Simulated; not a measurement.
Theory: DFT PBE, scalar-relativistic, plane waves, PAW. Cutoff 420 eV, Γ-centred meshes of about 0.25 Å⁻¹ or finer for metals and 0.3 Å⁻¹ for insulators (2π included), Gaussian smearing. No spin polarisation.

Temperature and zero-point effects are left out.

Two relaxed structures of Nb₂Sb₃F:

1.

Space group P-1 (No. 2). a = 3.605 Å, b = 5.360 Å, c = 6.661 Å, α = 80.67°, β = 80.73°, γ = 74.84°
```csv
atom,site,symmetry,x,y,z
Nb,2i,1,0.9866,0.6754,0.7779
Sb,2i,1,0.6483,0.2371,0.8870
Sb,1f,-1,0.5000,0.0000,0.5000
F,1g,-1,0.0000,0.5000,0.5000
```

2.

Space group Fmm2 (No. 42). a = 8.416 Å, b = 10.757 Å, c = 6.459 Å, α = 90.00°, β = 90.00°, γ = 90.00°
```json
{"atom": "Nb", "site": "8c", "symmetry": "m..", "x": "0.0000", "y": "0.3603", "z": "0.1490"}
{"atom": "Sb", "site": "4a", "symmetry": "mm2", "x": "0.0000", "y": "0.0000", "z": "0.3003"}
{"atom": "Sb", "site": "8b", "symmetry": "..2", "x": "0.2500", "y": "0.2500", "z": "0.9203"}
{"atom": "F", "site": "4a", "symmetry": "mm2", "x": "0.0000", "y": "0.0000", "z": "0.8690"}
```

Question: Which form is favoured at zero pressure, and by what margin per atom?

Answer: Cell 1 is lower, by 169 meV/atom. Cell 1 has space group P-1 (No. 2), 20.3 Å³/atom and no gap on its mesh; cell 2 has space group Fmm2 (No. 42), 24.4 Å³/atom and no gap. The denser one is the lower, and pressure would at first widen the difference. In cell 1, Nb has 1 F at 2.20 Å and 7 Sb at 2.82–3.10 Å; Sb on a site of symmetry 1 has 5 Nb at 2.86–3.10 Å, 1 F at 2.99 Å, 7 Sb at 3.09–3.76 Å and 1 F at 3.62 Å; F is surrounded by 2 Nb at 2.20 Å, 2 Sb at 2.81 Å, 2 Sb at 2.99 Å, 4 Sb at 3.60–3.62 Å and 2 F at 3.61 Å; 1 more site not described. In cell 2, around Nb lie 1 F at 2.07 Å, 5 Sb at 2.71–2.98 Å and 1 Nb at 3.01 Å; Sb on a site of symmetry mm2 is surrounded by 2 Nb at 2.71 Å, 1 F at 2.79 Å and 4 Sb at 3.50 Å; F is surrounded by 2 Nb at 2.07 Å, 1 Sb at 2.79 Å and 4 Sb at 3.43 Å; 1 more site not described. Both come from trial cells of a structure search.

Spin–orbit coupling, which can matter for Sb, is left out. A magnetic state wasn't ruled out in cells without spin, among them Fmm2. With atoms moved at random, cell 1 came back. Cell 2 had no clear such test and can be a saddle point.

Wall times, where recorded: PBE cell relaxation (2 runs, 6 atoms), 6 to 13 min each on one thread; PBE phonon run, 28 min on 3 threads. They ran on Intel Xeon Platinum 8259CL (Skylake/Cascade Lake). Launch command of the longest: `dft run input.yaml --threads 3 --pin off --max-ram 7680MiB --backend cpu --events-out ev --progress --plain --runs-dir out`. Each time covers all that its run computed. The hosts were shared, so the times are rough. The program was a development build.
